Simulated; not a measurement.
Computed with DFT PBE, scalar-relativistic, plane waves, PAW. Several structures of Zn₂SbO₄ from a search were relaxed, and the powder pattern of one of them was computed from 10° to 70° in 2θ (λ = 1.5406 Å).

Cu Kα1 powder pattern (kinematic, no thermal factors).
```json
{"2θ (°)": "18.77", "relative intensity": "13"}
{"2θ (°)": "20.00", "relative intensity": "60"}
{"2θ (°)": "25.54", "relative intensity": "36"}
{"2θ (°)": "30.27", "relative intensity": "100"}
{"2θ (°)": "31.00", "relative intensity": "65"}
{"2θ (°)": "31.89", "relative intensity": "77"}
{"2θ (°)": "32.61", "relative intensity": "68"}
{"2θ (°)": "32.65", "relative intensity": "69"}
{"2θ (°)": "34.96", "relative intensity": "9"}
{"2θ (°)": "35.10", "relative intensity": "37"}
{"2θ (°)": "38.07", "relative intensity": "14"}
{"2θ (°)": "40.00", "relative intensity": "27"}
{"2θ (°)": "40.65", "relative intensity": "7"}
{"2θ (°)": "41.87", "relative intensity": "22"}
{"2θ (°)": "43.79", "relative intensity": "41"}
{"2θ (°)": "43.91", "relative intensity": "13"}
{"2θ (°)": "46.41", "relative intensity": "52"}
{"2θ (°)": "48.23", "relative intensity": "5"}
{"2θ (°)": "48.62", "relative intensity": "10"}
{"2θ (°)": "49.10", "relative intensity": "1"}
{"2θ (°)": "52.47", "relative intensity": "34"}
{"2θ (°)": "52.47", "relative intensity": "17"}
{"2θ (°)": "53.56", "relative intensity": "15"}
{"2θ (°)": "53.65", "relative intensity": "15"}
{"2θ (°)": "53.83", "relative intensity": "3"}
{"2θ (°)": "55.34", "relative intensity": "5"}
{"2θ (°)": "55.36", "relative intensity": "7"}
{"2θ (°)": "56.15", "relative intensity": "13"}
{"2θ (°)": "56.22", "relative intensity": "1"}
{"2θ (°)": "56.71", "relative intensity": "7"}
{"2θ (°)": "58.58", "relative intensity": "16"}
{"2θ (°)": "59.24", "relative intensity": "24"}
{"2θ (°)": "60.25", "relative intensity": "13"}
{"2θ (°)": "60.50", "relative intensity": "4"}
{"2θ (°)": "61.78", "relative intensity": "25"}
{"2θ (°)": "61.90", "relative intensity": "30"}
{"2θ (°)": "62.80", "relative intensity": "4"}
{"2θ (°)": "62.95", "relative intensity": "10"}
{"2θ (°)": "63.16", "relative intensity": "19"}
{"2θ (°)": "64.61", "relative intensity": "3"}
{"2θ (°)": "64.70", "relative intensity": "13"}
{"2θ (°)": "64.73", "relative intensity": "4"}
{"2θ (°)": "64.94", "relative intensity": "5"}
{"2θ (°)": "66.64", "relative intensity": "5"}
{"2θ (°)": "67.86", "relative intensity": "6"}
{"2θ (°)": "68.33", "relative intensity": "3"}
{"2θ (°)": "68.41", "relative intensity": "2"}
{"2θ (°)": "68.93", "relative intensity": "3"}
{"2θ (°)": "69.08", "relative intensity": "6"}
```

Question: Which structure gives it?
A.

Space group P-4m2 (No. 115). a = 3.876 Å, b = 3.876 Å, c = 7.013 Å, α = 90.00°, β = 90.00°, γ = 90.00°
```json
{"atom": "Zn", "site": "2g", "symmetry": "2mm.", "x": "0.5000", "y": "0.0000", "z": "0.4181"}
{"atom": "Sb", "site": "1b", "symmetry": "-4m2", "x": "0.5000", "y": "0.5000", "z": "0.0000"}
{"atom": "O", "site": "2g", "symmetry": "2mm.", "x": "0.5000", "y": "0.0000", "z": "0.1161"}
{"atom": "O", "site": "1c", "symmetry": "-4m2", "x": "0.5000", "y": "0.5000", "z": "0.5000"}
{"atom": "O", "site": "1d", "symmetry": "-4m2", "x": "0.0000", "y": "0.0000", "z": "0.5000"}
```

B.

Space group Pm (No. 6). a = 5.124 Å, b = 3.485 Å, c = 5.564 Å, α = 90.00°, β = 112.81°, γ = 90.00°
| atom | site | symmetry | x | y | z |
| --- | --- | --- | --- | --- | --- |
| Zn | 1a | m | 0.9155 | 0.0000 | 0.9089 |
| Zn | 1b | m | 0.6168 | 0.5000 | 0.1494 |
| Sb | 1b | m | 0.2245 | 0.5000 | 0.5324 |
| O | 1a | m | 0.1783 | 0.0000 | 0.7224 |
| O | 1b | m | 0.6394 | 0.5000 | 0.7631 |
| O | 1a | m | 0.8248 | 0.0000 | 0.2207 |
| O | 1b | m | 0.2607 | 0.5000 | 0.1931 |

C.

Space group R-3m:H (No. 166). a = 3.373 Å, b = 3.373 Å, c = 35.746 Å, α = 90.00°, β = 90.00°, γ = 120.00°
| atom | site | symmetry | x | y | z |
| --- | --- | --- | --- | --- | --- |
| Zn | 6c | 3m | 0.0000 | 0.0000 | 0.8650 |
| Sb | 3a | -3m | 0.0000 | 0.0000 | 0.0000 |
| O | 6c | 3m | 0.3333 | 0.6667 | 0.8669 |
| O | 6c | 3m | 0.6667 | 0.3333 | 0.6942 |

Answer: B. Its strongest line, at 2θ = 30.27°, has d = λ/(2 sin θ) = 2.951 Å and is the (1 0 1) reflection of the conventional Pm cell with a = 5.124 Å, b = 3.485 Å, c = 5.564 Å, β = 112.8°. The others have their strongest lines at 14.9° (R-3m); 26.2° (P-4m2). In energy it lies 19 meV/atom above the lowest of those shown.

These are computed cells and needn't be stable.

Run times: 3 of the runs behind this (PBE cell relaxation; inputs of 7 atoms) needed 4.6 to 11 min of wall time each, on one thread of Arm Neoverse N1. Launch command: `dft run input.yaml --threads 1 --pin off --max-ram 2560MiB --backend cpu --events-out ev --progress --plain --runs-dir out`. The hosts were shared, and the program was a development build.
